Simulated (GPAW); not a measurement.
# PrTe (Fm-3m) in GPAW: notebook, part 2 of 2

GPAW 26.7.0. The steps go on from the part before.

**6. Single point, r2SCAN+U, collinear spin, ferromagnetic start**

Input file run.py:

```python
from ase import Atoms
from ase.dft.bandgap import bandgap
from ase.io import write
from ase.units import GPa
from gpaw import GPAW, PW

atoms = Atoms(['Pr', 'Te'],
              cell=[[0.0, 3.15860083, 3.15860083],
                    [3.15860083, 0.0, 3.15860083],
                    [3.15860083, 3.15860083, 0.0]],
              scaled_positions=[[0.5, 0.5, 0.5],
                                [0.0, 0.0, 0.0]],
              pbc=True)
atoms.set_initial_magnetic_moments([2.0, 0.0])

calc = GPAW(mode=PW(800),
            xc='MGGA_X_R2SCAN+MGGA_C_R2SCAN',
            kpts={'size': (5, 5, 5), 'gamma': True},
            occupations={'name': 'methfessel-paxton', 'order': 0, 'width': 0.05},
            setups={'Pr': ':f,8.0'},
            nbands=22,
            convergence={'density': 1e-05, 'energy': 1e-05},
            maxiter=150,
            txt='gpaw.txt')
atoms.calc = calc
energy = atoms.get_potential_energy()
forces = atoms.get_forces()
stress = atoms.get_stress()
calc.write('gs.gpw')
write('result.traj', atoms)
print(f'Energy: {energy:.6f} eV')
print('Forces (eV/A):')
print(forces.round(4))
print('Stress (GPa):', (stress / GPa).round(3))
print('Moments:', calc.get_magnetic_moments().round(3))
print('Fermi level:', round(calc.get_fermi_level(), 4), 'eV')
print(f'Gap: {bandgap(calc)[0]:.4f} eV, direct: {bandgap(calc, direct=True)[0]:.4f} eV')
```

Potentials or basis: GPAW PAW data sets (gpaw-data 1.2.1), pw.

Started as:

```sh
> OMP_NUM_THREADS=1 python run.py
```

gpaw.txt:

```text
__  _  _
 | _ |_)|_||  |
 |__||  | ||/\| - 26.7.0

Input parameters:
  mode=PW(ecut=800.0),
  convergence={'density': 1e-05, 'energy': 1e-05},
  kpts=MonkhorstPack(size=(5, 5, 5), gamma=True),
  maxiter=150,
  nbands=22,
  occupations=Occupations(name='methfessel-paxton', order=0, width=0.05),
  setups={'Pr': ':f,8.0'},
  xc=XC(name='MGGA_X_R2SCAN+MGGA_C_R2SCAN')

Diagonalizing LCAO Hamiltonian
Converting LCAO to pw mode

                 Pr

       Te

Atoms  # Å, Bohr magnetons
|   | symbol |        x |        y |        z |    initial magnetic moments |
|---|--------|----------|----------|----------|-----------------------------|
| 0 |     Pr | 3.158601 | 3.158601 | 3.158601 | ( 0.0000,  0.0000,  2.0000) |
| 1 |     Te | 0.000000 | 0.000000 | 0.000000 | ( 0.0000,  0.0000,  0.0000) |

Unit cell  # Å
| periodic |        x |        y |        z |  lengths |    angles |
|----------|----------|----------|----------|----------|-----------|
|      yes | 0.000000 | 3.158601 | 3.158601 | 4.466936 | 60.000000 |
|      yes | 3.158601 | 0.000000 | 3.158601 | 4.466936 | 60.000000 |
|      yes | 3.158601 | 3.158601 | 0.000000 | 4.466936 | 60.000000 |

Number of symmetries: 48
Symmetry operations  # r_c * U_cc + t_c -> r_c
|    | kind |            matrix            |
|----|------|------------------------------|
|  0 |  σ   |  1, 0, 0,  1, 0,-1,  1,-1, 0 |
|  1 |  C2  |  1, 0, 0,  1,-1, 0,  1, 0,-1 |
|  2 |  E   |  1, 0, 0,  0, 1, 0,  0, 0, 1 |
|  3 |  σ   |  1, 0, 0,  0, 0, 1,  0, 1, 0 |
[... 197 lines left out ...]
|iter:  15| |  -39.273132 | -4.87 | -3.01 |  +2.9021|
|iter:  16| |  -39.273140c| -5.71 | -3.59 |  +2.9032|
|iter:  17| |  -39.273142c| -7.10 | -4.04 |  +2.9037|
|iter:  18| |  -39.273142c| -7.65c| -4.35 |  +2.9040|
|iter:  19| |  -39.273142c| -7.61c| -5.10c|  +2.9040|

Converged in 19 steps
Energy contributions relative to reference atoms: (reference = -436150.230623)

Energy contributions:
  Kinetic:          21.254128
  Coulomb:         -15.653707
  Zero:             -0.608131
  External:          0.000000
  Xc:              -44.264868
  Entropy:          -0.001129
  Spinorbit:         0.000000
  ----------------------------
  Free energy:     -39.273707
  Extrapolated:    -39.273142

dipole moment: (-26.779721, -26.779721, -26.779721)  # |e|*Ang

Total magnetic moment: (0.000000, 0.000000, 2.903997)

Local magnetic moments
|        x |        y |         z |
|----------|----------|-----------|
| 0.000000 | 0.000000 |  2.687377 |  # Pr   0
| 0.000000 | 0.000000 | -0.047814 |  # Te   1

Fermi level: 8.662
Eigenvalues  # (at kpt = [0.000, 0.000, 0.000])
| band index |      eig [eV] | occ [0-1] |      eig [eV] | occ [0-1] |
|------------|---------------|-----------|---------------|-----------|
|          0 |       -26.543 |     1.000 |       -25.004 |     1.000 |
|          1 |        -8.494 |     1.000 |        -7.352 |     1.000 |
|          2 |        -8.494 |     1.000 |        -7.352 |     1.000 |
|          3 |        -8.494 |     1.000 |        -7.352 |     1.000 |
|          4 |        -3.571 |     1.000 |        -3.572 |     1.000 |
|          5 |         6.623 |     1.000 |         7.152 |     1.000 |
[... 8 lines left out ...]
|         14 |        10.657 |     0.000 |        14.486 |     0.000 |
|         15 |        10.657 |     0.000 |        18.618 |     0.000 |
|        ... |               |           |               |           |
|         21 |        18.613 |     0.000 |        19.831 |     0.000 |

No gap
No difference between direct/indirect transitions

Forces  # eV/Ang
|       x |        y |        z |
|---------|----------|----------|
| 0.00000 |  0.00000 | -0.00000 |  # Pr   0
| 0.00000 | -0.00000 |  0.00000 |  # Te   1

Stress tensor  # eV/Ang^3
|         x |         y |         z |
|-----------|-----------|-----------|
| -0.063798 | -0.000000 |  0.000000 |
| -0.000000 | -0.063798 |  0.000000 |
|  0.000000 |  0.000000 | -0.063798 |

# Writing to gs.gpw (mode='')
```

stdout:

```text
Energy: -39.273142 eV
Forces (eV/A):
[[ 0.  0. -0.]
 [ 0. -0.  0.]]
Stress (GPa): [-10.222 -10.222 -10.222   0.      0.     -0.   ]
Moments: [ 2.687 -0.048]
Fermi level: 8.6619 eV
Gap: 0.0000 eV, direct: 0.0000 eV
```

Wall time 4.4 min (1 thread of Intel Xeon Platinum 8259CL at 2.50GHz (Skylake/Cascade Lake), shared host); peak memory 1.1 GiB.

What came out:

- Free energy: -39.2737 eV
- Pressure: 10.2 GPa
- Band gap on the k mesh: none (metal or under the smearing width)
- Net moment: 2.90 μB per cell
- Site moments: Pr +2.69; Te -0.05 μB

Levels at points of the mesh, in eV from the Fermi level:
Spin up:
```csv
k point,band 9,band 10,band 11,band 12,band 13,band 14
"(0.00, 0.00, 0.00)",0.49,0.49,0.49,1.31,1.31,1.31
```
Spin down:
```csv
k point,band 6,band 7,band 8,band 9,band 10,band 11
"(0.00, 0.00, 0.00)",-1.51,-1.51,-1.51,1.59,1.59,1.59
```

Caveat: one-centre terms of the f shell are cut off; the magnetic or orbital state may not be the lowest; the PAW data sets were made with another functional, which shifts forces and pressure a little; spin-orbit coupling is left out, which moves the levels of the heavy elements. The state reached can hang on the start; a lower one may exist.

**7. Overview**

```tsv
level	spin	U	fixed moment (μB)	gap on the mesh (eV)	pressure (GPa)	moment (μB)
PBE+U	collinear, zero start	Pr f U = 7 eV	-	none	-1.0	0.00
PBE+U	collinear, zero start	Pr f U = 4 eV	0.0	-	-0.7	0.00
r2SCAN+U	collinear, ferromagnetic start	Pr f U = 4 eV	-	none	6.8	2.89
PBE+U	collinear, random start	Pr f U = 7 eV	-	none	8.4	2.90
r2SCAN+U	collinear, ferromagnetic start	Pr f U = 8 eV	-	none	10.2	2.90
```

Alike in all rows: task single point; potentials or basis GPAW PAW data sets (gpaw-data 1.2.1), pw; cell as given; k mesh 5 × 5 × 5; cutoff (eV) 800; smearing gaussian 0.05 eV.

Every run on the cell as given and a fine mesh finds a metal. The pressure there spans -1.0 GPa (PBE+U) to 10.2 GPa (r2SCAN+U); a positive pressure means that this level wants a larger cell, a negative one a smaller.

Caveats: one-centre terms of the f shell are cut off; the magnetic or orbital state may not be the lowest; spin-orbit coupling is left out, which moves the levels of the heavy elements; the run has no moments, though such compounds are often magnetic (some runs); a magnetic state may lie lower (some runs); the PAW data sets were made with another functional, which shifts forces and pressure a little (some runs); the total moment is fixed, so each spin has its own Fermi level (some runs).

Absolute energies hang on the potentials; compare differences alone.
